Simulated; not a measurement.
SnI₂ in the fluorite structure was relaxed with 5 functionals, cell and atoms free, the symmetry of the start kept (meshes: PBE 6×6×6, r2SCAN 6×6×6, PBEsol 6×6×6, LDA 6×6×6, HSE06 4×4×4). Note: simulated data, non-magnetic, for a generated structure that need not be the stable one.

The LDA result:
```cif
data_structure
_symmetry_space_group_name_H-M 'Fm-3m'
_symmetry_Int_Tables_number 225
_cell_length_a 7.6056
_cell_length_b 7.6056
_cell_length_c 7.6056
_cell_angle_alpha 90.000
_cell_angle_beta 90.000
_cell_angle_gamma 90.000
_cell_volume 439.94
loop_
_atom_site_label
_atom_site_type_symbol
_atom_site_symmetry_multiplicity
_atom_site_Wyckoff_symbol
_atom_site_fract_x
_atom_site_fract_y
_atom_site_fract_z
_atom_site_occupancy
Sn1 Sn 4 a 0.00000 0.00000 0.00000 1
I1 I 8 c 0.25000 0.75000 0.75000 1
```

It is cubic, Fm-3m (No. 225); a = 7.606 Å in the conventional setting, 36.66 Å³ an atom. Sn has 8 I at 3.29 Å; I has 4 Sn at 3.29 Å.

**Question.** How does the cell change with PBEsol?

**Answer.** a = 7.685 Å; the volume differs by +3.2 % from LDA's. Sn is surrounded by 8 I at 3.33 Å; I is surrounded by 4 Sn at 3.33 Å.

**Question.** What lattice does PBE give?

**Answer.** a = 7.861 Å; the volume differs by +10.4 % from LDA's. Sn is surrounded by 8 I at 3.40 Å; I is surrounded by 4 Sn at 3.40 Å.

**Question.** Held at the r2SCAN cell, what mean stress do LDA and PBE find, and does its sign point to their own minimum?

**Answer.** Yes. LDA -2.42 GPa, and its relaxed volume is -8.3 % from r2SCAN's; PBE +0.33 GPa, and its relaxed volume is +1.2 % from r2SCAN's. Compression counts positive, so a positive stress asks for a larger cell.

Wall time of the runs with 3 atoms in the input: LDA single point, 1.4 s; PBE band structure, 2 s; PBEsol relaxation, 3.5 s; LDA relaxation, 3.9 s; PBE relaxation, 6.4 s; r2SCAN relaxation, 7.9 s; HSE06 relaxation, 46 s. They ran on 2 threads of Intel Xeon 6975P-C (Granite Rapids). Launch command: `dft run input.yaml --threads 2 --pin off --max-ram 2211MiB --backend cpu --events-out ev --progress --plain --runs-dir out`. The times give a sense of scale, and aren't a controlled comparison. The hosts were shared, and the program was a development build.
